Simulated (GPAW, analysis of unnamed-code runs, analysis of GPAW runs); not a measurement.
# Ti on the Ga site in GaAs: charge-transition level, PBEsol (GPAW), part 2 of 4

Aim: the charge-transition level of the Ti on the Ga site in GaAs, to be set beside the measurement. Set-up: PBEsol, plane waves 500 eV, 32-site cell, PBEsol lattice, k: the single point 1/4 1/4 1/4 then 2x2x2 shifted, dielectric constants 10.9 and 12.9 (handbook). The model is a cell of 32 host atoms with 1 Ga taken out and 1 Ti put in. The level is the Fermi energy at which two charge states have equal formation energy, after a correction for the images of the charge. A local or semilocal functional is the cheapest first rung.

GPAW 26.7.0; PBEsol, plane waves 500 eV, 32-site cell, PBEsol lattice, k: the single point 1/4 1/4 1/4 then 2x2x2 shifted, dielectric constants 10.9 and 12.9 (handbook).

So far: The starting structure; Relaxation, charge +1.

**2. Relaxation, charge +1 (continued)**

Level of this step: GPAW plane-wave PAW DFT, PBEsol; relaxation of all atoms of a defect supercell (GPAW).

Step by step:

| step | energy less that of the first step (eV) |
| --- | --- |
| 0 | 0.0000 |
| 1 | -0.1703 |
| 2 | -0.3951 |
| 3 | -0.4001 |
| 4 | -0.4111 |
| 5 | -0.4148 |
| 6 | -0.4172 |
| 7 | -0.4193 |
| 8 | -0.4215 |
| 9 | -0.4228 |
| 10 | -0.4236 |
| 11 | -0.4244 |
| 12 | -0.4254 |
| 13 | -0.4262 |
| 14 | -0.4266 |
| 15 | -0.4267 |

The atoms that moved most (Å):

| atom | dx | dy | dz | length |
| --- | --- | --- | --- | --- |
| Ga1 | -0.033 | -0.056 | 0.027 | 0.071 |
| Ga10 | -0.043 | 0.021 | -0.044 | 0.065 |
| Ga12 | 0.058 | -0.021 | 0.009 | 0.063 |
| Ga6 | 0.045 | 0.004 | -0.043 | 0.062 |
| Ga11 | -0.009 | 0.008 | -0.059 | 0.060 |
| As32 | 0.020 | 0.055 | 0.008 | 0.059 |
| As23 | 0.025 | -0.001 | 0.050 | 0.056 |
| Ga15 | -0.029 | 0.002 | 0.048 | 0.056 |

Final coordinates:

```xyz
32
Lattice="-5.6858 5.6858 -5.6858 5.6858 5.6858 5.6858 5.6858 -5.6858 -5.6858" Properties=species:S:1:pos:R:3 pbc="T T T"
Ga   -0.0125   -0.0106    0.0246
Ga    5.6730   -2.8587   -2.8231
Ga    5.6948   -0.0153   -0.0129
Ga    5.7002    2.8597    2.8627
Ga    2.8444   -2.8429   -5.6908
Ga    2.8561   -0.0161   -2.8530
Ti    2.8447    2.8420    0.0048
Ga    2.8634    5.6964    2.8644
Ga    0.0148    0.0105   -5.6658
Ga   -0.0088    2.8616   -2.8506
Ga   -0.0088    5.6990   -0.0091
Ga    5.6967    2.8248   -2.8495
Ga   -2.8401    2.8386   -5.6758
Ga   -2.8601    5.6720   -2.8265
Ga    2.8425    2.8420   -5.6787
Ga    2.8286    5.7031   -2.8527
As    4.2568   -4.2563   -4.2658
As    4.2579   -1.4307   -1.4129
As    4.2634    1.4233    1.4266
As    4.2633    4.2591    4.2811
As    1.4297   -1.4303   -4.2672
As    1.4245    1.4223   -1.4140
As    1.4254    4.2611    1.4266
As    7.1123    1.4222   -1.4151
As   -1.4204    1.4272   -4.2593
As   -1.4245    4.2639   -1.4151
As    4.2600    1.4219   -4.2660
As    4.2617    4.2639   -1.4160
As   -4.2611    4.2540   -4.2624
As    1.4252    1.4246   -7.0952
As    1.4259    4.2634   -4.2677
As    1.4266    7.1148   -1.4109
```

Neighbours of Ti7 at the end:

| atom | distance (Å) |
| --- | --- |
| As22 | 2.459 |
| As19 | 2.459 |
| As28 | 2.459 |
| As23 | 2.460 |
| Ga12 | 4.035 |
| Ga3 | 4.036 |
| Ga10 | 4.037 |
| Ga1 | 4.038 |
| Ga9 | 4.038 |
| Ga14 | 4.038 |
| Ga11 | 4.038 |
| Ga4 | 4.040 |
| Ga8 | 4.040 |
| Ga2 | 4.041 |
| Ga6 | 4.042 |
| Ga16 | 4.044 |

From the first step to the last the energy fell by 0.427 eV, and the largest move was 0.07 Å (Ga1). Judged within 0.08 Å, the space group went from P1 to I-43m.

**3. Single point, charge +1**

The relaxed structure is kept, and the final numbers are taken at the final level and k-points.

This step: GPAW plane-wave PAW DFT, PBEsol; single point of a defect supercell.

run.py

```python
import numpy as np
from ase.io import read, write
from ase.parallel import parprint, world
from gpaw import GPAW, PW
from gpaw import setup_paths

setup_paths.insert(0, '.')
atoms = read('POSCAR')
calc = GPAW(mode=PW(500),
            xc='PBEsol',
            kpts={'size': (2, 2, 2), 'gamma': False},
            charge=1,
            occupations={'name': 'fermi-dirac', 'width': 0.01},
            nbands=76,
            convergence={'density': 1e-05, 'bands': 73},
            maxiter=150,
            symmetry={'point_group': False},
            txt='gpaw.txt')
atoms.calc = calc
energy = atoms.get_potential_energy()
forces = atoms.get_forces()
parprint(f'Energy: {energy:.6f} eV, largest force {np.linalg.norm(forces, axis=1).max():.4f} eV/A')
calc.write('gs.gpw')
write('final.xyz', atoms)
for s in range(calc.get_number_of_spins()):
    parprint('Levels (eV), spin', s, calc.get_eigenvalues(kpt=0, spin=s)[-16:].round(3))
field = calc.get_electrostatic_potential()
if world.rank == 0:
    np.save('potential.npy', field)
field = calc.get_pseudo_density()
if world.rank == 0:
    np.save('density.npy', field)
```

POSCAR

```
Ga Ti Ga As
 1.0000000000000000
    -5.6857970252916630    5.6857970252916497   -5.6857970252916594
     5.6857970252916621    5.6857970252916443    5.6857970252916399
     5.6857970252916736   -5.6857970252916434   -5.6857970252916541
 Ga  Ti  Ga  As 
   6   1   9  16
Direct
 -0.0030955290738851 -0.0020380757435508 -0.0032615911045556
 -0.0031260190824510  0.2474818321408175  0.7471341073386427
 -0.0002119746791248  0.4994407410901778  0.5019225259546795
[... 2 atom lines left out ...]
  0.2494726796771710  0.2497439327650208  0.5020462720182258
  0.2495015674477455  0.5000811367961463  0.2497379406411638
[... 1 atom line left out ...]
  0.4991675595128042  0.0022235185223390  0.4995394695529609
  0.5023176016125012  0.2508696641218621  0.2499027539462879
  0.5019529025226859  0.5003862444164658  0.0000257800268535
  0.4989835668385407  0.7493647541492104  0.7515380624725688
[... 6 atom lines left out ...]
 -0.0002890008195321  0.5000813839031029  0.2494661045215969
[... 2 atom lines left out ...]
  0.2494276710356630  0.2503443674947198  0.2496144416845753
  0.2492572199985106  0.5000635587856139 -0.0001055498459293
[... 4 atom lines left out ...]
  0.4994847428367913  0.7497324967877012  0.4992950156982373
[... 3 atom lines left out ...]
  0.7497373738524078  0.7511172489983382  0.2495243505332862
```

The run is started by

```sh
$ gpaw-setup -f PBEsol As Ga Ti
$ OMP_NUM_THREADS=1 mpirun -n 8 gpaw python run.py > stdout
```

The log of the run:

```text
__  _  _
 | _ |_)|_||  |
 |__||  | ||/\| - 26.7.0

Input parameters:
  mode=PW(ecut=500.0),
  charge=1,
  convergence={'density': 1e-05, 'bands': 73},
  kpts=MonkhorstPack(size=(2, 2, 2), gamma=False),
  maxiter=150,
  nbands=76,
  occupations=Occupations(name='fermi-dirac', width=0.01),
  symmetry=Symmetry(point_group=False),
  xc=XC(name='PBEsol')

Diagonalizing LCAO Hamiltonian
Converting LCAO to pw mode

                                 As
                               Ga

                                    Ga
                          As
                       Ga
                            ATi As
                   As            As
                Ga  Ga        Ga  Ga
                        As             As
                      Ga            Ga
            As            As  As
                           Ga
               GaAs          Ga Ga
                       As
                    Ga
                        As  As
                          Ga

Atoms  # Å, Bohr magnetons
|    | symbol |         x |         y |         z |    initial magnetic moments |
|----|--------|-----------|-----------|-----------|-----------------------------|
|  0 |     Ga | -0.012532 | -0.010644 |  0.024557 | ( 0.0000,  0.0000,  0.0000) |
|  1 |     Ga |  5.672958 | -2.858695 | -2.823148 | ( 0.0000,  0.0000,  0.0000) |
|  2 |     Ga |  5.694754 | -0.015316 | -0.012906 | ( 0.0000,  0.0000,  0.0000) |
|  3 |     Ga |  5.700158 |  2.859735 |  2.862663 | ( 0.0000,  0.0000,  0.0000) |
|  4 |     Ga |  2.844368 | -2.842948 | -5.690756 | ( 0.0000,  0.0000,  0.0000) |
|  5 |     Ga |  2.856075 | -0.016089 | -2.852991 | ( 0.0000,  0.0000,  0.0000) |
|  6 |     Ti |  2.844704 |  2.842016 |  0.004785 | ( 0.0000,  0.0000,  0.0000) |
|  7 |     Ga |  2.863427 |  5.696415 |  2.864441 | ( 0.0000,  0.0000,  0.0000) |
|  8 |     Ga |  0.014757 |  0.010528 | -5.665803 | ( 0.0000,  0.0000,  0.0000) |
|  9 |     Ga | -0.008786 |  2.861574 | -2.850578 | ( 0.0000,  0.0000,  0.0000) |
| 10 |     Ga | -0.008761 |  5.698950 | -0.009054 | ( 0.0000,  0.0000,  0.0000) |
| 11 |     Ga |  5.696709 |  2.824762 | -2.849476 | ( 0.0000,  0.0000,  0.0000) |
| 12 |     Ga | -2.840149 |  2.838616 | -5.675825 | ( 0.0000,  0.0000,  0.0000) |
| 13 |     Ga | -2.860122 |  5.672003 | -2.826471 | ( 0.0000,  0.0000,  0.0000) |
| 14 |     Ga |  2.842471 |  2.841969 | -5.678663 | ( 0.0000,  0.0000,  0.0000) |
| 15 |     Ga |  2.828581 |  5.703072 | -2.852660 | ( 0.0000,  0.0000,  0.0000) |
| 16 |     As |  4.256811 | -4.256252 | -4.265778 | ( 0.0000,  0.0000,  0.0000) |
| 17 |     As |  4.257911 | -1.430703 | -1.412902 | ( 0.0000,  0.0000,  0.0000) |
| 18 |     As |  4.263418 |  1.423304 |  1.426591 | ( 0.0000,  0.0000,  0.0000) |
| 19 |     As |  4.263281 |  4.259139 |  4.281069 | ( 0.0000,  0.0000,  0.0000) |
| 20 |     As |  1.429728 | -1.430336 | -4.267212 | ( 0.0000,  0.0000,  0.0000) |
| 21 |     As |  1.424469 |  1.422345 | -1.414045 | ( 0.0000,  0.0000,  0.0000) |
| 22 |     As |  1.425434 |  4.261086 |  1.426634 | ( 0.0000,  0.0000,  0.0000) |
| 23 |     As |  7.112315 |  1.422194 | -1.415128 | ( 0.0000,  0.0000,  0.0000) |
| 24 |     As | -1.420444 |  1.427160 | -4.259286 | ( 0.0000,  0.0000,  0.0000) |
| 25 |     As | -1.424453 |  4.263894 | -1.415111 | ( 0.0000,  0.0000,  0.0000) |
| 26 |     As |  4.260003 |  1.421882 | -4.266013 | ( 0.0000,  0.0000,  0.0000) |
| 27 |     As |  4.261748 |  4.263906 | -1.416032 | ( 0.0000,  0.0000,  0.0000) |
| 28 |     As | -4.261135 |  4.254049 | -4.262445 | ( 0.0000,  0.0000,  0.0000) |
| 29 |     As |  1.425210 |  1.424638 | -7.095249 | ( 0.0000,  0.0000,  0.0000) |
| 30 |     As |  1.425873 |  4.263409 | -4.267699 | ( 0.0000,  0.0000,  0.0000) |
| 31 |     As |  1.426590 |  7.114810 | -1.410899 | ( 0.0000,  0.0000,  0.0000) |

Unit cell  # Å
| periodic |         x |         y |         z |  lengths |     angles |
|----------|-----------|-----------|-----------|----------|------------|
|      yes | -5.685797 |  5.685797 | -5.685797 | 9.848089 | 109.471221 |
|      yes |  5.685797 |  5.685797 |  5.685797 | 9.848089 | 109.471221 |
|      yes |  5.685797 | -5.685797 | -5.685797 | 9.848089 | 109.471221 |

Number of symmetries: 1
Symmetry operations  # r_c * U_cc + t_c -> r_c
|   | kind |            matrix            |
|---|------|------------------------------|
| 0 |  E   |  1, 0, 0,  0, 1, 0,  0, 0, 1 |

BZ-sampling:
  Number of BZ points: 8
  Number of IBZ points: 4

  Monkhorst-Pack size: [2, 2, 2]
  Monkhorst-Pack shift: [0, 0, 0]

K-points  # in reciprocal-cell coordinates
|   |                                coordinates |     weight |
|---|--------------------------------------------|------------|
| 0 | (  0.25000000,  -0.25000000,  -0.25000000) | 0.25000000 |
| 1 | (  0.25000000,  -0.25000000,   0.25000000) | 0.25000000 |
| 2 | (  0.25000000,   0.25000000,  -0.25000000) | 0.25000000 |
| 3 | (  0.25000000,   0.25000000,   0.25000000) | 0.25000000 |

Plane wave coefficients: 18720
Cutoff: 500.0 eV

Spin-components: 1 (collinear spins)
Bands:           76
Projectors:      161
Spin-degeneracy: 2
Datatype:        complex128

Density:
  Valence electrons: 137.0
  Components: 1
  Grid points: [54 54 54]
  Charge: 1.0  # |e|

Potential:
  Grid points: [54 54 54]

species:
  Ga:
    name:    Gallium
    Z:       31.0
    valence: 3
    core:    28
    charge:  0.0  # [|e|]
    compensation charges:
      type: gauss
      rc: 0.37  # [Å]
      lmax: 2
    cutoffs:
      filter: 2.06  # [Å]
      core: 4.17  # [Å]
    projectors
    | kind |    occ | energy [eV] | rcut [Å] |
    |------|--------|-------------|----------|
    |   4s |  2.000 |      -8.959 |    1.164 |
    |   4p |  1.000 |      -2.572 |    1.164 |
    |    s |        |      18.252 |    1.164 |
    |    p |        |      24.640 |    1.164 |
    |    d |        |       0.000 |    1.164 |

    Using partial waves for Ga as LCAO basis

  Ti:
    name:    Titanium
    Z:       22.0
    valence: 12
    core:    10
    charge:  0.0  # [|e|]
    compensation charges:
      type: gauss
      rc: 0.38  # [Å]
      lmax: 2
    cutoffs:
      filter: 2.23  # [Å]
      core: 1.02  # [Å]
    projectors
    | kind |    occ | energy [eV] | rcut [Å] |
    |------|--------|-------------|----------|
    |   3s |  2.000 |     -62.441 |    1.270 |
    |   4s |  2.000 |      -4.477 |    1.270 |
    |   3p |  6.000 |     -38.776 |    1.058 |
    |   4p |  0.000 |      -1.449 |    1.058 |
    |   3d |  2.000 |      -4.275 |    1.058 |
    |    d |        |      22.937 |    1.058 |

    Using partial waves for Ti as LCAO basis

  As:
    name:    Arsenic
    Z:       33.0
    valence: 5
    core:    28
    charge:  0.0  # [|e|]
    compensation charges:
      type: gauss
      rc: 0.33  # [Å]
      lmax: 2
    cutoffs:
      filter: 1.87  # [Å]
      core: 2.96  # [Å]
    projectors
    | kind |    occ | energy [eV] | rcut [Å] |
    |------|--------|-------------|----------|
    |   4s |  2.000 |     -14.495 |    1.058 |
    |   4p |  3.000 |      -5.197 |    1.058 |
    |    s |        |      12.716 |    1.058 |
    |    p |        |      22.014 |    1.058 |
    |    d |        |       0.000 |    1.058 |

    Using partial waves for As as LCAO basis

Reference energy: -1799215.367818  # eV

eigensolver:
  PPCG
  Converge bands: 73
  niter=2

density mixing:
  MSR1-Mixer
  Pratt-step length: 0.05
  Maximum mixing coefficient: 0.75
  Old densities: 10
  SVD Regularization: 0.005
  Good broyden scale: 1.0
  Trust region scale: 1.0
  Backstep threshold: 4.0
  History deletion threshold: 6.0
  Fourier metric: weight=20.0, sigma=0.015

occupation numbers:
  Fermi-Dirac:
    width: 0.0100  # eV

poisson solver:
  ecut: 4000.0  # eV
  uniform background charge: 1.0  # electrons

xc functional:
  name: PBEsol with 2 nearest neighbor stencil

convergence criteria:
- Maximum integral of absolute [dens]ity change: 1e-05 electrons / valence electron
- Maximum [total energy] change in last 3 cyles: 0.0005 eV / valence electron
- Maximum integral of absolute [eigenst]ate change: 4e-08 eV^2 / valence electron
maximum number of iterations: 150

SCF iterations
|iter     | |      energy | eigst |  dens |
|---------|-|-------------|-------|-------|
|iter:   1| | -155.076095 | -0.19 |       |
|iter:   2| | -154.732757 | -1.45 | -0.92 |
|iter:   3| | -155.982149 | -0.17 | -0.95 |
|iter:   4| | -160.211086 | +0.66 | -1.33 |
|iter:   5| | -153.569714 | -0.04 | -1.12 |
|iter:   6| | -153.121985 | -1.64 | -1.67 |
|iter:   7| | -153.108685 | -2.49 | -2.00 |
|iter:   8| | -153.057481c| -1.69 | -2.15 |
|iter:   9| | -153.053254c| -2.88 | -2.61 |
|iter:  10| | -153.049920c| -3.64 | -2.75 |
|iter:  11| | -153.049723c| -4.17 | -3.25 |
|iter:  12| | -153.049646c| -4.71 | -3.52 |
|iter:  13| | -153.049607c| -5.01 | -3.76 |
|iter:  14| | -153.049605c| -5.46 | -4.20 |
|iter:  15| | -153.049605c| -5.84 | -4.70 |
|iter:  16| | -153.049605c| -6.21 | -5.17c|
|iter:  17| | -153.049605c| -6.55 | -5.46c|
|iter:  18| | -153.049605c| -6.86 | -5.83c|
|iter:  19| | -153.049605c| -7.06 | -6.22c|
|iter:  20| | -153.049605c| -7.33 | -6.65c|
|iter:  21| | -153.049605c| -7.55c| -7.13c|

Converged in 21 steps
Energy contributions relative to reference atoms: (reference = -1799215.367818)

Energy contributions:
  Kinetic:         334.311458
  Coulomb:        -312.480029
  Zero:              0.138595
  External:          0.000000
  Xc:             -175.019629
  Entropy:          -0.000000
  Spinorbit:         0.000000
  ----------------------------
  Free energy:    -153.049605
  Extrapolated:   -153.049605

dipole moment: (-26.040996, 31.766308, -162.373474)  # |e|*Ang

Fermi level: 4.304
Eigenvalues  # (at kpt = [0.250, -0.250, -0.250])
| band index |      eig [eV] | occ [0-2] |
|------------|---------------|-----------|
|          0 |       -52.650 |     2.000 |
|        ... |               |           |
|         60 |         3.320 |     2.000 |
|         61 |         3.320 |     2.000 |
|         62 |         3.444 |     2.000 |
|         63 |         3.487 |     2.000 |
|         64 |         3.487 |     2.000 |
|         65 |         3.528 |     2.000 |
|         66 |         3.916 |     2.000 |
|         67 |         3.917 |     2.000 |
|         68 |         5.081 |     0.000 |
|         69 |         5.261 |     0.000 |
|         70 |         5.573 |     0.000 |
|         71 |         5.891 |     0.000 |
|         72 |         5.892 |     0.000 |
|         73 |         6.323 |     0.000 |
|         74 |         6.785 |     0.000 |
|         75 |         6.786 |     0.000 |

Gap: 1.075 eV
Transition (v -> c):
  (s=0, k=3, n=67, [0.25, 0.25, 0.25]) -> (s=0, k=0, n=68, [0.25, -0.25, -0.25])
Direct/indirect transitions are different
Direct gap: 1.084 eV
Transition at: (s=0, k=3, n=67, [0.25, 0.25, 0.25])

Forces  # eV/Ang
|        x |        y |        z |
|----------|----------|----------|
| -0.00091 | -0.02468 |  0.02074 |  # Ga   0
| -0.01231 | -0.02669 |  0.00095 |  # Ga   1
|  0.02245 |  0.00264 | -0.01876 |  # Ga   2
|  0.01199 |  0.01923 |  0.00758 |  # Ga   3
| -0.00161 | -0.00173 |  0.01642 |  # Ga   4
|  0.02798 | -0.01344 | -0.00742 |  # Ga   5
| -0.00201 |  0.00497 |  0.00489 |  # Ti   6
|  0.01659 |  0.01168 | -0.00165 |  # Ga   7
|  0.00341 |  0.01914 |  0.03555 |  # Ga   8
| -0.01108 |  0.01785 | -0.01074 |  # Ga   9
[...]
|  0.04443 |  0.04729 | -0.04911 |  # As  27
| -0.02213 |  0.07312 |  0.02241 |  # As  28
| -0.01303 | -0.01984 | -0.06164 |  # As  29
| -0.01275 |  0.01905 |  0.06790 |  # As  30
| -0.01225 | -0.06301 | -0.02554 |  # As  31

# Writing to gs.gpw (mode='')
```

(Continued in part 3 of 4.)

[Logs are printed without paths, hosts, clocks, repeated set-up lines and the standing remarks that a program may print on its own settings, such as how far it seeks lower states.]

[Hosts, paths, dates, database ids (printed as entryN), source tags and the programs' standing remarks are cut or masked in the printed files.]

[For some hosts the program warned that the k-mesh of the response run may be too coarse for force constants and the static dielectric constant; such warnings are not shown here.]
